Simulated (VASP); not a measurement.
Here is a VASP 6.6.1 calculation.

POSCAR

```
SrTe
1.0
    4.0553110058      0.0000000000      0.0000000000
    0.0000000000      4.0553110058      0.0000000000
    0.0000000000      0.0000000000      4.0803689459
Sr Te
1 1
Direct
    0.0000000000      0.0000000000      0.0000000000
    0.5000000000      0.5000000000      0.5000000000
```

INCAR.step1

```
SYSTEM = SrTe
PREC = Accurate ; ENCUT = 520
ISMEAR = 0 ; SIGMA = 0.01
LREAL = .False. ; LASPH = .True.
NELM = 100 ; NBANDS = 15
GGA = PE ; ALGO = Normal
EDIFF = 1E-4 ; LWAVE = .True.
LCHARG = .False.
```

Contents of INCAR.step2:

```
SYSTEM = SrTe
PREC = Accurate ; ENCUT = 520
EDIFF = 1E-6 ; ISMEAR = 0
SIGMA = 0.01 ; LREAL = .False.
LASPH = .True. ; NELM = 100
ALGO = Normal ; ISIF = 2
LWAVE = .False. ; LCHARG = .False.
METAGGA = R2SCAN ; LMIXTAU = .True.
NBANDS = 15 ; ISTART = 1
```

The input KPOINTS:

```
Automatic mesh
0
Gamma
  6 6 6
  0 0 0
```

Potentials or basis: VASP PAW PBE potentials, release 64 (Sr_sv, Te).

Command:

```sh
$ cat potpaw_PBE.64/Sr_sv/POTCAR potpaw_PBE.64/Te/POTCAR > POTCAR
$ cp INCAR.step1 INCAR
$ mpirun -np 1 vasp_std > vasp.out
$ cp INCAR.step2 INCAR
$ mpirun -np 1 vasp_std > vasp.out
```

Q: Estimate the pressure.

A: 0.6 GPa.

Q: Estimate the band gap on the k mesh.

A: 0.84 eV, direct.

Stress tensor (GPa, compression positive):
```
0.77 0.00 0.00
0.00 0.77 0.00
0.00 0.00 0.12
```

Caveat: the PAW data sets were made with another functional, which shifts forces and pressure a little; spin-orbit coupling is left out, which moves the levels of the heavy elements. A k mesh can miss the band edges.

Run time: the r2SCAN single point behind this (2 atoms in its input) took 71 s on one MPI rank of Intel Xeon Platinum 8559C (Emerald Rapids). The host was shared with other jobs, which can slow a run.
